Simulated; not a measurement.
VO2 under strain — electrostatic potentials at the O nuclei

Cell: a COD entry, relaxed with PBE at fixed cell and then changed (z compressed by 3 %, ions relaxed).

```cif
data_structure
_symmetry_space_group_name_H-M 'P 1'
_symmetry_Int_Tables_number 1
_cell_length_a 9.3900
_cell_length_b 2.9300
_cell_length_c 4.7433
_cell_angle_alpha 90.000
_cell_angle_beta 90.000
_cell_angle_gamma 90.000
_cell_volume 130.50
loop_
_atom_site_label
_atom_site_type_symbol
_atom_site_fract_x
_atom_site_fract_y
_atom_site_fract_z
_atom_site_occupancy
V1 V 0.13659 0.25000 0.08080 1
V2 V 0.86341 0.75000 0.91920 1
V3 V 0.36341 0.75000 0.58080 1
V4 V 0.63659 0.25000 0.41920 1
O5 O 0.77138 0.25000 0.14062 1
O6 O 0.22862 0.75000 0.85938 1
O7 O 0.72862 0.75000 0.64062 1
O8 O 0.27138 0.25000 0.35938 1
O9 O 0.97164 0.25000 0.78888 1
O10 O 0.02836 0.75000 0.21112 1
O11 O 0.52836 0.75000 0.28888 1
O12 O 0.47164 0.25000 0.71112 1
```

Atom numbers follow the list; atoms alike are taken as one site, whose name carries the number of the first.

All values are calculated (DFT, PBE, plane waves and PAW, scalar-relativistic, collinear spin, 420 eV cutoff, Γ-centred 4×12×8 k-points, Fermi–Dirac smearing 0.05 eV), not measured. Start moments as typed (μB): 1 on each V, none on the rest.

The potential at a nucleus is that of all electrons and the other nuclei. A higher potential binds the core electrons more strongly, so differences between sites of one element are the initial-state part of core-level shifts.

**Question.** Rank the O sites by the potential at the nucleus, lowest first, and give each against the lowest.
A. atom 9: 3 V at 1.89–2.08 Å
B. atom 5: 3 V at 1.83–2.00 Å

**Answer.** A (0.00 V), B (0.22 V).

Semilocal functionals can leave a metal where correlation in the d or f shell opens a gap in the real compound, and that would change the values at and beside V. All moments are parallel here, as the start or the cell imposes; many such compounds order antiparallel, where fields and spin densities carried over to other atoms largely cancel. The magnetic order is the one that the run reached from its start moments, not necessarily the measured one.

Time and hardware: the run behind this (12 atoms in its input) took 2.3 min of wall time on 4 threads of Arm Neoverse V1, with a peak memory of 1.7 GiB. Command: `dft run input.yaml --threads 4 --pin off --max-ram 8192MiB --backend cpu --events-out ev --progress --plain --runs-dir out`. The host was shared, and the program was a development build.
